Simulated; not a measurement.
Calculated with an electronic-structure code: HPt, settings compared

Input:

```yaml
crystal:
  lattice:
    - [0.0, 2.060513, 2.060513]
    - [2.060513, 0.0, 2.060513]
    - [2.060513, 2.060513, 0.0]
  atoms:
    - { symbol: H, position: [0.0, 0.0, 0.0] }
    - { symbol: Pt, position: [0.5, 0.5, 0.5] }
  symmetry: { tolerance: 0.0003 }
kpoints:
  mp_grid: { grid: [7, 7, 7], shift: [0, 0, 0] }
magnetization:
  spin_polarized: false
scf:
  occupations: { method: gaussian, width: 0.0784 }
hamiltonian:
  pseudopotentials: { kind: paw }
  xc: pbe
basis:
  ecutwfc: 420
output:
  forces: true
  stress: true
  eigenvalues: true
```

The command:

```bash
dft run input.yaml --threads 1 --pin off --max-ram 2560MiB --backend cpu --events-out ev --progress --plain --runs-dir out
```

Origin of the cell: a known structure type with other elements, at an estimated volume, so it need not be a known compound.

Output of this run (shortened):

```
Pseudopotentials: kind: paw
Pseudopotential: H, paw, valence charge 1, recommended cutoff 420 eV (normal), H.paw
Pseudopotential: Pt, paw, valence charge 18, recommended cutoff 420 eV (normal), Pt.paw
Functional definition: PBE
  exchange = pbe_x(kappa = kappa, mu = beta*pi^2/3)
  correlation = pbe_c(beta = beta)
Crystal: 2 atoms, lattice volume = 17.497 Å³
Basis set: ecut = 420 eV, 331 PW (Γ), exchange–correlation on 40×40×40 points (8 copies of the dense FFT grid, shifted against one another)
Bands: 14, of which v1, the nominal top of the filled ones, is band 10 counted from 1 (9 counted from 0)
Symmetry: 48 space group operations
Space group: Fm-3m (ITA 225), of the structure as read, at distance tolerance 7.8e-4 Å
k-points: 20 of 343
[… 4 lines left out …]
Initial density: superposition of atomic densities (neutral atoms: chi_scale 0, normalization atom), corrected by the library's trained network
Functional: x = pbe(κ = 0.804, μ = 0.219515), c = pbe(β = 0.066725)
SCF iter   1: F=—  HF=-12538.333818 eV  Δρ=6.91e-3  dr2=9.13e-3
SCF iter   2: F=—  HF=-12538.332549 eV  Δρ=2.96e-3  dr2=1.09e-3
SCF iter   3: F=—  HF=-12538.332491 eV  Δρ=1.07e-3  dr2=5.54e-5
SCF iter   4: F=—  HF=-12538.332681 eV  Δρ=1.78e-4  dr2=1.08e-6
SCF iter   5: F=-12538.332687 eV  HF=-12538.332687 eV  Δρ=1.22e-5  dr2=6.58e-9
SCF iter   6: F=-12538.332687 eV  HF=-12538.332687 eV  Δρ=1.47e-6  dr2=7.48e-11
SCF 1 converged in 6 iterations: F = -12538.332687 eV  dr2 = 7.48e-11
SCF converged after 6 iterations
Free energy (F): -12538.332687 eV
Harris-Foulkes:  -12538.332687 eV  (|F-HF|=8.55e-11)
Internal energy: -12538.330508 eV  (E = F + TS)
E sigma→0 (E₀):  -12538.331597 eV
Entropy (-TS):   -0.002179 eV (-1.089 meV/atom)
Fermi energy:    20.983757 eV
--- Per-component energies (eV) ---
  E_band       = -153.925061
  E_kinetic    = 653.444057
  E_local      = -1587.069720  (includes V_loc(G=0)·N_el)
  E_nonlocal   = 202.566347
  E_hartree    = 590.810480
  E_xc         = -271.255438
  E_vxc        = -315.209009  (∫ρ·V_xc dr)
  E_paw        = -9454.975231  (= ΣΔE_a)
  E_vpaw       = -289.277014  (= ΣTr[D̂ρ^β])
  E_aug_tail   = -0.000612  (compensation charges beyond the density's cutoff)
  E_ewald      = -2671.850391
  E_smearing   = -0.002179  (= −TS)
  Σ components = -12538.332687   (vs F -12538.332687, Δ=0.00e0)
--- Forces (eV/Å), atoms counted from 1 ---
  atom   1  H     -0.000000     0.000000     0.000000
  atom   2  Pt     0.000000    -0.000000     0.000000
  max |Σ_I F_I| component: 0.0 eV/Å
--- Stress (GPa, compression-positive) ---
       13.701448      -0.000000       0.000000
        0.000000      13.701448       0.000000
       -0.000000       0.000000      13.701448
  P = ⅓ Tr σ = 13.7014 GPa (137.014 kbar)
```

The same input was run again with these changes:

1. `hamiltonian.xc` pbe → lda; `scf.lower_state_search` default → light
2. `kpoints.mp_grid.grid` [7, 7, 7] → [5, 5, 5]
3. `kpoints.mp_grid.grid` [7, 7, 7] → [6, 6, 6]
4. `scf.lower_state_search` default → light

| run | end | SCF iterations | P (GPa) | max force component (eV/Å) | moment (μB) | ΔE(σ→0) (meV/atom) |
| --- | --- | --- | --- | --- | --- | --- |
| base | converged | 6 | 13.70 | 0.000 | – | 0 |
| 1 | converged | 6 | 0.28 | 0.000 | – | – |
| 2 | converged | 6 | 13.00 | 0.000 | – | -23.30 |
| 3 | converged | 6 | 14.52 | 0.000 | – | 22.26 |
| 4 | converged | 6 | 13.70 | 0.000 | – | 0.00 |

Energies are compared only where functional, datasets, charge and starting cell are the same.

Not properties of the system: run 2 (too coarse or loose: `kpoints.mp_grid.grid` = [5, 5, 5]), run 3 (too coarse or loose: `kpoints.mp_grid.grid` = [6, 6, 6]).

Caveats of the base run: no moments, though an odd count or open d shells may carry them; no spin-orbit coupling, though heavy elements are present; the k mesh is coarse if the cell is a metal.

Timing: 5 timed runs behind this (inputs of 2 atoms) took 0.48 to 0.6 s of wall time each (median 0.5 s), on one thread (processor not recorded). The program was a development build.
